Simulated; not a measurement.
An input:

```yaml
crystal:
  lattice:
    - [-1.5938393449, 1.5938393449, 1.5938393449]
    - [1.5938393449, -1.5938393449, 1.5938393449]
    - [1.5938393449, 1.5938393449, -1.5938393449]
  atoms:
    - { symbol: Re, position: [0.0, 0.0, 0.0] }
hamiltonian:
  xc: lda
  pseudopotentials:
    kind: paw
    paw:
      Re: "pseudopotentials/Re.paw"
basis:
  ecutwfc: 420
  fft_grid_basis: typed
kpoints:
  mp_grid: { grid: [16, 16, 16], shift: [0, 0, 0] }
magnetization:
  spin_polarized: false
scf:
  occupations: { method: fermi_dirac, width: 0.1 }
  lower_state_search: "off"
output:
  stress: true
```

Terminal output

```
Warning: the record states the generating functional pbe (its physics header spells it `PBE`), which answers neither for hamiltonian.xc's functional nor for the lda family's — results may be inconsistent (PPs are generated against a specific XC)
Engine: dft, aarch64-unknown-linux-gnu
Pseudopotentials: kind: paw
Pseudopotential: Re, paw, valence charge 15, recommended cutoff 420 eV (normal) 
Functional definition: SPW92
  exchange = slater_x
  correlation = pw_c
Crystal: 1 atoms, lattice volume = 16.195 Å³
Basis set: ecut = 420 eV, 321 PW (Γ)
Bands: 12, of which v1, the nominal top of the filled ones, is band 8 counted from 1 (7 counted from 0)
Symmetry: 48 space group operations
Space group: Im-3m (ITA 229), of the structure as read, at distance tolerance 2.5e-5 Å
k-points: 145 of 4096
Non-local potential: Re, projectors of the file, l = 0: 3, l = 1: 2, l = 2: 2, l = 3: 1
PAW form: soft (Blöchl's): semilocal exchange-correlation on the pseudo side does not see the compensation charge
PAW frozen core: Re, regenerated for the run's functional, and the local potential with it (the file was generated under x = pbe(κ = 0.804, μ = 0.2195149727645171), c = pbe(β = 0.06672455060314922))
PAW one-centre angular grid: Re, 590 points (default); XC on 64 Gauss nodes
Initial density: superposition of atomic densities (neutral atoms: chi_scale 0, normalization atom), corrected by the library's trained network
Initial wavefunctions: pseudopotential atomic-orbital guess
Functional: x = slater, c = lda
SCF iter   1: F=—  HF=-10607.125605 eV  |F-HF|=—  |Δ(HF+E_count)|=         —  Δρ=5.36e-3  dr2=8.36e-4  ethr=1.77e-3  ⟨swp⟩=5.0  Hψ=9088  notcnv=0
SCF iter   2: F=—  HF=-10607.125833 eV  |F-HF|=—  |Δ(HF+E_count)|=   2.28e-4  Δρ=2.68e-3  dr2=1.94e-4  ethr=5.58e-6  ⟨swp⟩=1.7  Hψ=3203  notcnv=0
SCF iter   3: F=—  HF=-10607.125898 eV  |F-HF|=—  |Δ(HF+E_count)|=   6.47e-5  Δρ=1.76e-4  dr2=1.84e-6  ethr=1.29e-6  ⟨swp⟩=1.0  Hψ=1738  notcnv=0
SCF iter   4: F=—  HF=-10607.125897 eV  |F-HF|=—  |Δ(HF+E_count)|=   1.25e-6  Δρ=6.89e-5  dr2=2.50e-7  ethr=1.23e-8  ⟨swp⟩=2.6  Hψ=2440  notcnv=0
iter 5 did not close the SCF: its close was put off for the readings that it lacked (scf_convergence_deferred on its scf_iter line)
SCF iter   5: F=-10607.125897 eV  HF=-10607.125897 eV  |F-HF|=3.11e-8  |Δ(HF+E_count)|=   6.99e-8  Δρ=2.67e-5  dr2=4.15e-8  ethr=1.67e-9  ⟨swp⟩=2.6  Hψ=2671  notcnv=0
SCF iter   6: F=-10607.125897 eV  HF=-10607.125897 eV  |F-HF|=1.63e-9  |Δ(HF+E_count)|=   2.04e-8  Δρ=6.62e-6  dr2=2.24e-9  ethr=2.77e-10  ⟨swp⟩=2.0  Hψ=5786  notcnv=0
SCF 1 converged in 6 iterations: F = -10607.125897 eV  dr2 = 2.24e-9
SCF converged after 6 iterations
Free energy (F): -10607.125897 eV
Harris-Foulkes:  -10607.125897 eV  (|F-HF|=1.63e-9)
Internal energy: -10607.087016 eV  (E = F + TS)
E sigma→0 (E₀):  -10607.106457 eV
Entropy (-TS):   -0.038880 eV (-38.880 meV/atom)
Fermi energy:    21.861821 eV
--- Per-component energies (eV) ---
  E_band       = -112.982179
  E_kinetic    = 536.525303
  E_local      = -843.184728  (includes V_loc(G=0)·N_el)
  E_nonlocal   = 54.418350
  E_hartree    = 294.773347
  E_xc         = -398.931373
  E_vxc        = -302.255256  (∫ρ·V_xc dr)
  E_paw        = -8401.569242  (= ΣΔE_a)
  E_vpaw       = -148.031564  (= ΣTr[D̂ρ^β])
  E_aug_tail   = -0.000082  (compensation charges beyond the density's cutoff)
  E_ewald      = -1849.437668
  E_core_change = 0.319076  (= ΣΔE_core)
  E_smearing   = -0.038880  (= −TS)
  E_closure    = 0.000000  (closes the sum)
  Σ components = -10607.125897   (vs F -10607.125897, Δ=0.00e0)
--- Stress (GPa, compression-positive) ---
      -34.369151       0.000000      -0.000000
       -0.000000     -34.369151       0.000000
       -0.000000      -0.000000     -34.369151
  P = ⅓ Tr σ = -34.3692 GPa (-343.692 kbar)
```

The run behind this took 0.93 s on 2 threads of Arm Neoverse V1. The host was shared, and the program was a development build.
